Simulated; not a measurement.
Three rocksalt compounds, relaxed with r2SCAN. No spin polarisation and no zero-point or thermal motion.

```
compound  a (Å)
    LuBi  6.204
    ScBi  6.014
     LaP  6.075
```

**What is the misfit strain of a coherent LuBi film on LaP?** ε∥ = (a_sub − a_film)/a_film = (6.075 − 6.204)/6.204 = -2.08 %: the film is in compression in the plane. At this size it stays coherent only while very thin.

**By Vegard's law, which share x of ScBi in (LuBi)₁₋ₓ(ScBi)ₓ matches the substrate?** (1 − x) × 6.204 + x × 6.014 = 6.075 gives x = (6.075 − 6.204)/(6.014 − 6.204) = 0.679.

Time and hardware: 12 timed runs behind this took 0.91 to 17 s of wall time each (median 4 s), on 2 to 4 threads of Arm Neoverse N1 or Arm Neoverse V1 (where recorded). Some shared hosts; development build.
